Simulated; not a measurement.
Cu Kα1 powder pattern (kinematic, no thermal factors).
2θ (°) (relative intensity): 14.90 (5, 1 0 0), 21.13 (5, 1 1 0), 25.95 (100, 1 1 1), 30.05 (27, 2 0 0), 33.70 (4, 2 1 0), 37.03 (3, 2 1 1), 43.02 (55, 2 2 0), 45.77 (2, 3 0 0), 48.40 (1, 3 1 0), 50.93 (46, 3 1 1), 53.37 (8, 2 2 2), 58.03 (2, 3 2 1), 62.47 (9, 4 0 0), 64.62 (1, 4 1 0), 68.81 (18, 3 3 1), 70.86 (10, 4 2 0), 78.85 (18, 4 2 2), 82.75 (1, 5 1 0), 84.69 (14, 5 1 1)

The pattern is computed from a structure relaxed with DFT PBE, scalar-relativistic, plane waves, PAW. No spin polarisation. Its elements are Cd, Hg, S.

Give the structure.

Cd3HgS4.
Space group P-43m (No. 215). a = 5.942 Å, b = 5.942 Å, c = 5.942 Å, α = 90.00°, β = 90.00°, γ = 90.00°
```tsv
atom	site	symmetry	x	y	z
Cd	3d	-42.m	0.0000	0.0000	0.5000
Hg	1b	-43m	0.5000	0.5000	0.5000
S	4e	.3m	0.7519	0.7519	0.7519
```

A pattern alone doesn't exclude other cells with like lines; this is the one computed.

It was reached by relaxing an invented guess, and it needn't be the stable form of this composition.

Wall-clock times with 8 atoms in the input, where recorded: PBE cell relaxation, 71 s; PBE single point, 4 min. They ran on one thread of Intel Xeon Platinum 8259CL (Skylake/Cascade Lake). Each time covers all that its run computed. The hosts were shared, and the program was a development build.
